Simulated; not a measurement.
# Relaxing lanthanum (omega (AlB2-type))

All numbers below come from DFT, revPBE, plane waves (420 eV) with PAW, scalar-relativistic. (PAW data from PBE, frozen cores regenerated.)

k-point mesh 6×6×9, Fermi-Dirac smearing 0.1 eV, no spin polarisation. Cell and atoms relax.

Starting structure:

```
La
1.0
     5.95745    0.00000    0.00000
    -2.97873    5.15931    0.00000
     0.00000    0.00000    3.65192
La
3
Direct
  0.00000 0.00000 0.00000
  0.33333 0.66667 0.50000
  0.66667 0.33333 0.50000
```

The pressure at the start is 0.8 GPa. By how much does the volume change?

From 37.42 to 38.63 Å³ per atom, 3.2 %. The final cell has a = 6.022 Å, c = 3.690 Å (c/a = 0.613).

How much energy does the relaxation gain?

3.2 meV per atom.

Timing: the revPBE relaxation behind this (3 atoms in its input) took 5.1 s of wall time on 2 threads (processor not recorded). The program was a development build.
